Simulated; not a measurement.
Input and command of a calculation (plane waves; scalar-relativistic PAW potentials unless the input names others):

```yaml
crystal:
  lattice:
    - [2.5088313642, 0.0, 0.0]
    - [-1.2544156821, 2.1727116952, 0.0]
    - [0.0, 0.0, 32.6]
  atoms:
    - { symbol: B, position: [0.3333333333, 0.6666666667, 0.4450882629] }
    - { symbol: "N", position: [0.6666666667, 0.3333333333, 0.4450575182] }
    - { symbol: B, position: [0.0, 0.0, 0.5549117371] }
    - { symbol: "N", position: [0.6666666667, 0.3333333333, 0.5549424818] }
  periodic: [true, true, false]
  symmetry: { detect: false }
basis:
  ecutwfc: 420
kpoints:
  mp_grid: { grid: [12, 12, 1] }
hamiltonian:
  xc: pbe
  dispersion: d3bj
scf:
  occupations: { method: gaussian, width: 0.02 }
output:
  forces: true
  eigenvalues: true
  stress: true
```

```bash
dft run input.yaml --threads 1 --pin off --max-ram 2560MiB --backend cpu --events-out ev --progress --plain --runs-dir out
```

Abridged log:
```
Pseudopotentials: kind: paw
Pseudopotential: B, paw, valence charge 3, recommended cutoff 420 eV (normal)
Pseudopotential: N, paw, valence charge 5, recommended cutoff 420 eV (normal)
Functional definition: PBE
Crystal: 4 atoms, lattice volume = 177.702 Å³
Basis set: ecut = 420 eV, 3475 PW (Γ), exchange–correlation on 36×36×450 points (8 copies of the dense FFT grid, shifted against one another)
Bands: 12, of which v1, the nominal top of the filled ones, is band 8 counted from 1 (7 counted from 0)
Symmetry: 1 space group operations
k-points: 74 of 144 (time reversal used)
Initial density: superposition of atomic densities (neutral atoms: chi_scale 0, normalization atom), corrected by the library's trained network
Initial wavefunctions: pseudopotential atomic-orbital guess
Functional: x = pbe(κ = 0.804, μ = 0.21951497), c = pbe(β = 0.06672455)
SCF iter   1: F=—  HF=-1085.236792 eV  |F-HF|=—  |Δ(HF+E_count)|=         —  Δρ=1.60e-3  dr2=6.06e-3  ethr=1.77e-3  ⟨swp⟩=10.9  Hψ=8588  notcnv=0
SCF iter   2: F=—  HF=-1085.237556 eV  |F-HF|=—  |Δ(HF+E_count)|=   7.64e-4  Δρ=7.05e-4  dr2=3.76e-4  ethr=3.79e-5  ⟨swp⟩=4.9  Hψ=3172  notcnv=0
SCF iter   3: F=—  HF=-1085.237903 eV  |F-HF|=—  |Δ(HF+E_count)|=   3.47e-4  Δρ=3.38e-4  dr2=7.93e-5  ethr=2.35e-6  ⟨swp⟩=3.0  Hψ=1802  notcnv=0
SCF iter   4: F=—  HF=-1085.238014 eV  |F-HF|=—  |Δ(HF+E_count)|=   1.11e-4  Δρ=7.11e-5  dr2=7.52e-6  ethr=4.96e-7  ⟨swp⟩=3.2  Hψ=2033  notcnv=0
SCF iter   5: F=—  HF=-1085.238013 eV  |F-HF|=—  |Δ(HF+E_count)|=   1.19e-6  Δρ=1.78e-5  dr2=2.85e-7  ethr=4.70e-8  ⟨swp⟩=2.7  Hψ=1841  notcnv=0
SCF iter   6: F=-1085.238014 eV  HF=-1085.238014 eV  |F-HF|=2.79e-8  |Δ(HF+E_count)|=   6.33e-7  Δρ=4.81e-6  dr2=3.25e-8  ethr=6.25e-10  ⟨swp⟩=12.7  Hψ=6268  notcnv=0
SCF iter   7: F=-1085.238014 eV  HF=-1085.238014 eV  |F-HF|=6.15e-9  |Δ(HF+E_count)|=   3.26e-8  Δρ=1.38e-6  dr2=2.51e-9  ethr=2.03e-10  ⟨swp⟩=5.7  Hψ=4677  notcnv=0
SCF 1 converged in 7 iterations: F = -1085.238014 eV  dr2 = 2.51e-9
SCF converged after 7 iterations
an eigenvalue changed by more than its tolerance at an iteration that met the thresholds in force, so the SCF went on 1 time: the last check found none over its tolerance
Free energy (F): -1085.238014 eV
Harris-Foulkes:  -1085.238014 eV  (|F-HF|=6.15e-9)
Internal energy: -1085.238014 eV  (E = F + TS)
E sigma→0 (E₀):  -1085.238014 eV
Fermi energy:    -3.567951 eV
  E_disp       = -0.402203  (pairwise vdW)
--- Forces (eV/Å), atoms counted from 1 ---
  atom   1  B      0.00000018    -0.00001254    -0.00775553
  atom   2  N      0.00000008     0.00001190     0.00565506
  atom   3  B     -0.00000004     0.00001281     0.00775530
  atom   4  N     -0.00000037    -0.00001201    -0.00565660
--- 2D stress c σ (N/m, compression-positive) ---
       -0.395006       0.000001       0.000000
        0.000001      -0.394944       0.000000
        0.000000       0.000000       0.000000
  P = ½ c Tr σ = -0.3950 N/m
  ° read free of the cell's end (the report's vacuum.weakly_bound_levels)
```

Apart from outputs, empty bands and the relaxation, which only the reference makes, the input differs from a reference run on usual settings in crystal.symmetry: not typed → {"detect": false}. The reference, at the same geometry, ended its own course with largest force 0.008 eV/Å, gap on the mesh 4.21 eV. This run converged in 7 SCF iterations with an energy at zero smearing within 0.01 meV/atom of the reference's, largest force 0.008 eV/Å, gap on the mesh 4.21 eV.

Time: 53 s on 1 thread of Intel(R) Xeon(R) Processor @ 2.50GHz (Skylake/Cascade Lake), with other jobs on the host, peak memory 0.48 GiB.